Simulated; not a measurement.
## KMnF3: single run

The input file (plane waves):

```yaml
crystal:
  lattice:
    - [4.200654, -0.002188, -0.008632]
    - [-0.002188, 4.193272, -0.00206]
    - [-0.008632, -0.00206, 4.198253]
  atoms:
    - { symbol: Mn, position: [0.491081, 0.480664, 0.489185], spin: 4.0 }
    - { symbol: F, position: [0.991307, 0.499768, 0.512771] }
    - { symbol: F, position: [0.471648, 0.028416, 0.491787] }
    - { symbol: F, position: [0.517292, 0.487937, 0.977735] }
    - { symbol: K, position: [0.060144, 0.996968, 0.981171] }
kpoints:
  mp_grid: { grid: [4, 4, 4], shift: [0.5, 0.5, 0.0] }
magnetization:
  spin_polarized: true
scf:
  occupations: { method: methfessel_paxton, width: 0.005 }
hamiltonian:
  pseudopotentials: { kind: paw }
  xc: r2scan
  hubbard:
    projectors: all-electron-ortho-atomic
    sites: [{ species: Mn, l: d, u_eff: 2.0 }]
    double_counting: amf
basis:
  ecutwfc: 500
output:
  forces: true
  stress: true
  eigenvalues: true
```

Run with:

```bash
dft run input.yaml --threads 1 --pin off --max-ram 2560MiB --backend cpu --events-out ev --progress --plain --runs-dir out
```

Origin of the cell: a strained cell with displaced atoms, so it need not be a known compound.

Output (shortened):

```
SCF iter   1: F=—  HF=-7896.881490 eV  Δρ=4.02e-1  dr2=2.37e2  dr2_τ=1.19e0  dr2_m=1.08e1  M=1.888 μB ∫|m|=1.903 μB
SCF iter   2: F=—  HF=-7883.267366 eV  S|Δr|=    0.00e0  Δρ=1.25e-1  dr2=1.90e1  dr2_τ=9.47e-1  dr2_m=1.16e0  M=4.625 μB ∫|m|=4.626 μB  defer=176  κ⁻¹=1.0e0(r=1)
SCF iter   3: F=—  HF=-7880.050220 eV  S|Δr|=    0.00e0  Δρ=5.90e-2  dr2=2.85e0  dr2_τ=9.91e-2  dr2_m=6.41e-1  M=5.000 μB ∫|m|=5.005 μB  defer=134  κ⁻¹=1.4e-3(r=2)
SCF iter   4: F=—  HF=-7879.734659 eV  S|Δr|=    0.00e0  Δρ=1.78e-2  dr2=5.90e-1  dr2_τ=1.27e-2  dr2_m=3.20e-2  M=5.000 μB ∫|m|=5.009 μB  defer=153  κ⁻¹=6.3e-4(r=3)
SCF iter   5: F=—  HF=-7880.806191 eV  S|Δr|=    0.00e0  Δρ=1.16e-2  dr2=1.79e-1  dr2_τ=4.24e-3  dr2_m=1.68e-2  M=5.000 μB ∫|m|=5.010 μB  defer=168
SCF iter   6: F=—  HF=-7881.160120 eV  S|Δr|=    0.00e0  Δρ=5.01e-3  dr2=7.61e-2  dr2_τ=1.60e-3  dr2_m=1.79e-4  M=5.000 μB ∫|m|=5.012 μB  defer=168  κ⁻¹=1.0e0(r=1)
SCF iter   7: F=—  HF=-7881.571379 eV  S|Δr|=    0.00e0  Δρ=2.97e-3  dr2=3.56e-2  dr2_τ=3.59e-4  dr2_m=3.55e-4  M=5.000 μB ∫|m|=5.012 μB  defer=168  κ⁻¹=1.7e-1(r=2)
SCF iter   8: F=—  HF=-7881.712752 eV  S|Δr|=    0.00e0  Δρ=1.78e-3  dr2=1.35e-2  dr2_τ=1.29e-4  dr2_m=8.13e-6  M=5.000 μB ∫|m|=5.012 μB  defer=168  κ⁻¹=5.5e-2(r=3)
SCF iter   9: F=—  HF=-7881.724012 eV  S|Δr|=    0.00e0  Δρ=5.98e-4  dr2=1.33e-3  dr2_τ=2.24e-5  dr2_m=2.39e-6  M=5.000 μB ∫|m|=5.011 μB  defer=168  κ⁻¹=4.2e-3(r=4)
SCF iter  10: F=—  HF=-7881.726864 eV  S|Δr|=    0.00e0  Δρ=3.72e-4  dr2=4.40e-4  dr2_τ=7.59e-6  dr2_m=6.05e-6  M=5.000 μB ∫|m|=5.011 μB  defer=168  κ⁻¹=2.0e-3(r=5)
SCF iter  11: F=—  HF=-7881.730068 eV  S|Δr|=    0.00e0  Δρ=1.39e-4  dr2=2.78e-5  dr2_τ=1.01e-6  dr2_m=9.12e-7  M=5.000 μB ∫|m|=5.011 μB  defer=168  κ⁻¹=1.1e-4(r=6)
SCF iter  12: F=—  HF=-7881.730091 eV  S|Δr|=    0.00e0  Δρ=9.51e-5  dr2=1.32e-5  dr2_τ=5.17e-7  dr2_m=1.71e-7  M=5.000 μB ∫|m|=5.011 μB  defer=168  κ⁻¹=3.0e-5(r=7)
SCF iter  13: F=—  HF=-7881.730105 eV  S|Δr|=    0.00e0  Δρ=1.98e-5  dr2=9.49e-7  dr2_τ=2.63e-8  dr2_m=8.45e-9  M=5.000 μB ∫|m|=5.011 μB  defer=168  κ⁻¹=5.6e-6(r=8)
SCF iter  14: F=—  HF=-7881.730106 eV  S|Δr|=    0.00e0  Δρ=1.14e-5  dr2=2.50e-7  dr2_τ=6.49e-9  dr2_m=7.48e-10  M=5.000 μB ∫|m|=5.011 μB  defer=168  κ⁻¹=3.7e-6(r=8)
SCF iter  15: F=—  HF=-7881.730106 eV  S|Δr|=    0.00e0  Δρ=8.17e-6  dr2=1.26e-7  dr2_τ=2.96e-9  dr2_m=2.22e-10  M=5.000 μB ∫|m|=5.011 μB  κ⁻¹=8.1e-7(r=8)
SCF iter  16: F=-7881.730106 eV  HF=-7881.730106 eV  S|Δr|=    0.00e0  Δρ=2.32e-6  dr2=1.65e-8  dr2_τ=2.78e-10  dr2_m=2.84e-10  M=5.000 μB ∫|m|=5.011 μB
SCF 1 converged in 16 iterations: F = -7881.730106 eV  dr2 = 1.65e-8
this state was not tested for a lower state beside it, because cold or Methfessel-Paxton smearing, or corrected tetrahedra, fill the levels in a way that the test cannot read (fill_not_monotonic; see scf.lower_state_search)
SCF converged after 16 iterations
Magnetization: 5.0000 μB (25.0000 up, 20.0000 down)
Absolute magnetization: 5.0110 μB (∫|ρ↑−ρ↓|, with the PAW one-centre terms)
Spin contamination: 0.0038 ħ² per cell (⟨S²⟩ above its minimum at these occupations)
Per-site moments (μB) at R_I (Å): [(3.986330, 0.782972), (0.069814, 0.867788), (0.075985, 0.782972), (0.069427, 0.847175), (-0.000124, 1.111142)]
Free energy (F): -7881.730106 eV
Harris-Foulkes:  -7881.730106 eV  (|F-HF|=9.35e-9)
Internal energy: -7881.730106 eV  (E = F + TS)
E sigma→0 (E₀):  -7881.730106 eV
Fermi energy:    8.018884 eV
--- Per-component energies (eV) ---
  E_band       = -569.320460
  E_kinetic    = 1179.010190
  E_local      = -5026.991117  (includes V_loc(G=0)·N_el)
  E_nonlocal   = 491.205276
  E_hartree    = 1998.927637
  E_xc         = -479.273136
  E_vxc        = -693.351172  (∫ρ·V_xc dr)
  E_hubbard    = -0.002908  (on-site DFT+U / exact-exchange correction)
  E_vhub       = -0.005815  (the Hubbard potential's part of the band-sum identity)
  E_paw        = -2718.342469  (= ΣΔE_a)
  E_vpaw       = -564.967005  (= ΣTr[D̂ρ^β])
  E_aug_tail   = 0.002984  (compensation charges beyond the density's cutoff)
  E_vtau       = 47.915729  (kinetic-family band-sum trace: ∫τ·v_τ [+ j·A + Jᵃ·Aᵃ] dr)
  E_ewald      = -3325.693161
  E_core_change = -0.573403  (= ΣΔE_core)
  E_smearing   = -0.000000  (= −TS)
  Σ components = -7881.730106   (vs F -7881.730106, Δ=0.00e0)
DFT+U double counting: amf (around mean field; hamiltonian.hubbard.double_counting)
--- Forces (eV/Å), atoms counted from 1 ---
  atom   1  Mn     0.331285     1.768862    -0.311297
  atom   2  F      0.121622     0.158887    -0.185531
  atom   3  F      0.026216    -2.091661    -0.122007
  atom   4  F     -0.128267     0.204389     0.593936
  atom   5  K     -0.351482    -0.040238     0.024734
  max |Σ_I F_I| component: 6.26e-4 eV/Å
--- Stress (GPa, compression-positive) ---
        0.040539       0.422934      -0.142371
        0.422931       4.616546       0.106455
       -0.142371       0.106456       0.767745
  P = ⅓ Tr σ = 1.8083 GPa (18.083 kbar)
Occupation matrices written to <dir>
```

Caveats: one start, so the magnetic state may not be the lowest.

The run took 29 s on 1 thread of Intel(R) Xeon(R) 6975P-C (Granite Rapids), on a shared host, peak memory 0.64 GiB, from the program's own first density.
